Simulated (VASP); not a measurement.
A run of VASP 6.6.1:

INCAR

```
SYSTEM = SnTe
ALGO     = Fast           ! electronic algorithm
DIPOL    = 0.5 0.5 0.500
EDIFF    = 1E-7           ! SCF threshold, eV
ENCUT    = 520            ! plane-wave cutoff, eV
GGA      = PE             ! functional
IDIPOL   = 3            
ISIF     = 2              ! what is computed and relaxed
ISMEAR   = 0              ! smearing method
IVDW     = 12             ! dispersion correction
LASPH    = .TRUE.         ! aspherical terms in the spheres
LCHARG   = .FALSE.        ! write CHGCAR
LDIPOL   = .TRUE.       
LREAL    = .FALSE.        ! projectors in reciprocal space
LWAVE    = .FALSE.        ! write WAVECAR
NBANDS   = 28             ! bands
NELM     = 100            ! most SCF steps
PREC     = Accurate       ! precision mode
SIGMA    = 0.02           ! smearing width, eV
```

KPOINTS

```
k-points
0
G
  6 6 1
  0 0 0
```

The input POSCAR:

```
SnTe
1.0
    4.6749589772      0.0000000000      0.0000000000
    0.0000000000      4.5447063525      0.0000000000
    0.0000000000      0.0000000000     30.0000000000
Sn Te
2 2
Direct
    0.0565063789      0.2500000000      0.5455381223
    0.5565063789      0.7500000000      0.4544618777
    0.5034936211      0.7500000000      0.5517689490
    0.0034936211      0.2500000000      0.4482310510
```

Potentials or basis: VASP PAW PBE potentials, release 64 (Sn_d, Te).

Run with:

```bash
$ cat potpaw_PBE.64/Sn_d/POTCAR potpaw_PBE.64/Te/POTCAR > POTCAR
$ mpirun -np 1 vasp_std > vasp.out
```

Hardware: 1 thread of Intel(R) Xeon(R) 6975P-C (Granite Rapids), with other jobs on the host.

**Question.** Estimate the wall time of this run.

**Answer.** Run time: 5.9 min on 1 thread of Intel(R) Xeon(R) 6975P-C (Granite Rapids) (shared host), peak memory 0.78 GiB. Counts: scf iterations 26, k points 16.
